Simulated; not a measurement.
These are results of DFT PBE, scalar-relativistic, plane waves, PAW, and for the lanthanide a 4f-in-core norm-conserving potential, not measurements. All cells share a 770 eV cutoff and Γ-centred k meshes spaced at most about 0.3 Å⁻¹ (about 0.25 or finer for metals, 2π included). No spin polarisation.

Each guess is relaxed in cell and atoms at zero pressure, on a coarse mesh first where it starts far from rest and then on a converged one. The steps can't lower the symmetry of the start, but it can rise. Energies are static (0 K, no zero-point motion).

Two unrelaxed guesses for Er4Cl:

A.

```
CELL_PARAMETERS angstrom
-3.41540 3.41540 3.41540
3.41540 -3.41540 3.41540
3.41540 3.41540 -3.41540
ATOMIC_POSITIONS crystal
Er 0.34960 0.34960 0.34960
Er 0.65040 0.00000 0.00000
Er 0.00000 0.00000 0.65040
Er 0.00000 0.65040 0.00000
Cl 0.00000 0.00000 0.00000
```

B.

```
CELL_PARAMETERS angstrom
4.98778 0.00000 0.00000
0.00000 4.98778 0.00000
0.00000 0.00000 4.98778
ATOMIC_POSITIONS crystal
Er 0.50000 0.00000 0.00000
Er 0.00000 0.50000 0.00000
Er 0.00000 0.00000 0.50000
Er 0.50000 0.50000 0.50000
Cl 0.00000 0.00000 0.00000
```

**Question.** Where do they end, and which end is lower?

**Answer.** B ends lower, by 0.58 eV/atom. A: I-43m at 31.9 Å³/atom → Im-3m at 29.1 Å³/atom; B: Pm-3m at 24.8 Å³/atom → Pm-3m at 28.0 Å³/atom. Counting Er atoms around Cl (those within 1.25 times the shortest such distance or 1.15 times the sum of covalent radii, 1.27 where that leaves under three), the end of A has Cl 8 and the end of B has Cl 6. End of A. Conventional cell: a = 6.626 Å. Around Er lie 2 Cl at 2.87 Å and 6 Er at 3.31 Å; Cl is surrounded by 8 Er at 2.87 Å. End of B. Conventional cell: a = 5.191 Å. Er on a site of symmetry m-3m is surrounded by 12 Er at 3.67 Å; Er on a site of symmetry 4/mmm has 2 Cl at 2.60 Å and 12 Er at 3.67 Å; around Cl lie 6 Er at 2.60 Å.

Ends held by symmetry can be saddle points.

The lanthanide is trivalent by construction, without f bands, f moments or other valences.
